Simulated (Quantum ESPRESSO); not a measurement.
## SnS: single point with PBE

The system is SnS.

```
Sn S
1.0
     2.28523   -2.75952    0.00000
     2.28523    2.75952    0.00000
     0.00000    0.00000    3.61376
Sn S
1 1
Direct
  0.00000 0.00000 0.00000
  0.50000 0.50000 0.50000
```

The cell was built by a generator and needn't be a form met in nature.

```
Program             : Quantum ESPRESSO 7.5
Task                : single point
Functional          : PBE
Potentials or basis : SSSP 1.3 efficiency PBE
Cutoff              : 816 eV
Density cutoff      : 6531 eV
k mesh              : 8 × 8 × 7
Occupations         : fermi-dirac, width 0.05 eV
Spin                : no spin polarisation
```

The pressure is 0.4 GPa and the band gap on the k mesh is none (metal or under the smearing width).

Stress tensor (GPa, compression positive):
```
0.61 0.00 0.00
0.00 0.09 0.00
0.00 0.00 0.37
```

Levels at points of the mesh, in eV from the Fermi level:
| k point | band 7 | band 8 | band 9 | band 10 | band 11 | band 12 | band 13 | band 14 |
| --- | --- | --- | --- | --- | --- | --- | --- | --- |
| (0.00, 0.00, 0.00) | -5.44 | -2.68 | -2.33 | -1.20 | 4.50 | 4.93 | 5.00 | 6.33 |
| (0.00, -0.50, 0.00) | -8.43 | -1.25 | -1.12 | -0.15 | 0.76 | 3.24 | 3.45 | 7.20 |
| (-0.50, -0.50, 0.00) | -5.51 | -5.27 | -4.75 | -0.99 | 3.22 | 4.67 | 5.67 | 6.05 |

Wall time 58 s on 1 thread of Arm Neoverse V1, on a shared host, peak memory 0.27 GiB.
